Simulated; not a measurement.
Computed with DFT PBE, scalar-relativistic, plane waves, PAW. All cells share a 420 eV cutoff and Γ-centred k meshes spaced at most about 0.3 Å⁻¹ (about 0.25 or finer for metals, 2π included). No spin polarisation.

Each guess is relaxed in cell and atoms at zero pressure, on a coarse mesh first where it starts far from rest and then on a converged one. The steps can't lower the symmetry of the start, but it can rise. Energies are static (0 K, no zero-point motion).

Two unrelaxed guesses for Ge₂Sb₂S:

A.

```xyz
10
Lattice="7.5335 0.0000 0.0000 0.0000 7.5335 0.0000 0.0000 0.0000 4.0480" Properties=species:S:1:pos:R:3 pbc="T T T"
Ge    5.1157    1.3490    2.0240
Ge    2.4178    6.1846    2.0240
Ge    1.3490    2.4178    2.0240
Ge    6.1846    5.1157    2.0240
Sb    0.8156    4.5823    0.0000
Sb    6.7179    2.9512    0.0000
Sb    4.5823    6.7179    0.0000
Sb    2.9512    0.8156    0.0000
S     0.0000    0.0000    0.0000
S     3.7668    3.7668    0.0000
```

B.

```xyz
5
Lattice="4.0518 0.0000 0.0000 -2.0259 3.5090 0.0000 0.0000 0.0000 9.3502" Properties=species:S:1:pos:R:3 pbc="T T T"
Ge    0.0000    2.3393    4.3736
Ge    2.0259    1.1696    4.9767
Sb    0.0000    0.0000    6.6921
Sb    0.0000    0.0000    2.6581
S     0.0000    0.0000    4.6751
```

Task: Do they relax into the same structure? If not, which is lower?

Result: No. B ends lower, by 84 meV/atom. A: P4/mbm at 23.0 Å³/atom → P4/mbm at 25.4 Å³/atom; B: P-3m1 at 26.6 Å³/atom → P-3m1 at 23.2 Å³/atom. Counting Ge or Sb atoms around S (for each partner element, those within 1.25 times its shortest distance or 1.15 times the sum of covalent radii, where it is the nearest in units of that sum or under 1.3), the end of A has S 4 and the end of B has S 6. The end of A holds Ge–Ge pairs (shortest 2.48 Å); the end of B holds Sb–Sb pairs (shortest 3.05 Å). End of A. Conventional cell: a = 7.742 Å, c = 4.242 Å. Around Ge lie 1 Ge at 2.48 Å and 2 Sb at 2.80 Å; Sb is surrounded by 2 S at 2.76 Å and 2 Ge at 2.80 Å; S has 4 Sb at 2.76 Å. End of B. Conventional cell: a = 3.373 Å, c = 11.780 Å. Ge has 3 S at 2.63 Å and 3 Sb at 3.25 Å; Sb has 1 Sb at 3.05 Å, 3 Ge at 3.25 Å and 6 Sb at 3.37 Å; S is surrounded by 6 Ge at 2.63 Å.

Ends held by symmetry can be saddle points. Neither end is the lowest form computed: that has space group P-3m1 (No. 164) and lies 40 meV/atom below the better end. Even the lowest of the cells shown lies +0.18 eV/atom against the elements. Spin–orbit coupling, which can matter for Sb, is left out. Some types were kept out of the candidates beforehand, so the set may lack a known form.
